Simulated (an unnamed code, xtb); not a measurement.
## Group exchange: C4H8 + CH6S2Si → C3H8Si + C2H6S2

Gas-phase species: C4H8 `C=CCC`, singlet; CH6S2Si `CSS[SiH3]`, singlet; C3H8Si (prop-2-enylsilane) `C=CC[SiH3]`, singlet; C2H6S2 `CSSC`, singlet. The partners trade CH3 for SiH3: C–CH3 and S–SiH3 bonds give way to C–SiH3 and S–CH3.

Shapes, held fixed at every level: PBE0-D4/def2-TZVP. Flexible molecules stand in one conformer, not always the lowest. Programs: unnamed code, xtb 6.7.1. Electronic energies: no zero-point or thermal term.

```json
{"level": "GFN0-xTB", "kind": "semi-empirical", "ΔE (kJ/mol)": "+143.8", "less CCSD(T)/CBS estimate": "+77.0", "core time (sum over the molecules)": "–"}
{"level": "PBE-D4/def2-TZVPP", "kind": "GGA", "ΔE (kJ/mol)": "+62.4", "less CCSD(T)/CBS estimate": "-4.4", "core time (sum over the molecules)": "32 s"}
{"level": "B3LYP-D4/def2-TZVPP", "kind": "global hybrid", "ΔE (kJ/mol)": "+64.3", "less CCSD(T)/CBS estimate": "-2.5", "core time (sum over the molecules)": "57 s"}
{"level": "PBE0-D4/def2-TZVPP", "kind": "global hybrid", "ΔE (kJ/mol)": "+65.3", "less CCSD(T)/CBS estimate": "-1.5", "core time (sum over the molecules)": "37 s"}
{"level": "wB97M-V/def2-TZVPP", "kind": "range-separated hybrid", "ΔE (kJ/mol)": "+63.9", "less CCSD(T)/CBS estimate": "-2.9", "core time (sum over the molecules)": "2.1 min"}
{"level": "wB97X-V/def2-TZVPP", "kind": "range-separated hybrid", "ΔE (kJ/mol)": "+63.8", "less CCSD(T)/CBS estimate": "-3.0", "core time (sum over the molecules)": "90 s"}
{"level": "CCSD(T)/def2-TZVPP", "kind": "coupled cluster or CI", "ΔE (kJ/mol)": "+66.5", "less CCSD(T)/CBS estimate": "-0.3", "core time (sum over the molecules)": "–"}
{"level": "CCSD(T)/CBS estimate", "kind": "coupled cluster or CI", "ΔE (kJ/mol)": "+66.8", "less CCSD(T)/CBS estimate": "0.0", "core time (sum over the molecules)": "–"}
```

The highest level, CCSD(T)/CBS estimate, gives ΔE = +66.8 kJ/mol; the levels span +62.4 to +143.8. GFN0-xTB strays far from the other rows. The column of differences is taken from that level and isn't an error. No measured value is set beside it here. The CBS estimate extrapolates MP2 from def2-TZVPP and def2-QZVPP and adds CCSD(T) − MP2 in the triple-zeta set, cores frozen. Core time is wall time times threads, on shared x86 and Arm servers, and rough.

Run times, on various Arm Neoverse and Intel Xeon processors (where recorded): B3LYP-D4/def2-TZVPP single point in the unnamed code (4 runs, 10 to 12 atoms), 3 to 15 s each on 2 threads; wB97M-V/def2-TZVPP single point in the unnamed code (4 runs, 10 to 12 atoms), 7 to 32 s each on 2 threads; PBE0-D4/def2-TZVP vibrational analysis in the unnamed code (3 runs, 10 to 12 atoms), 1.8 to 9.3 min each on 2 threads. This isn't a like-for-like benchmark. Some hosts were shared, so the times are rough. The unnamed code was a development build.
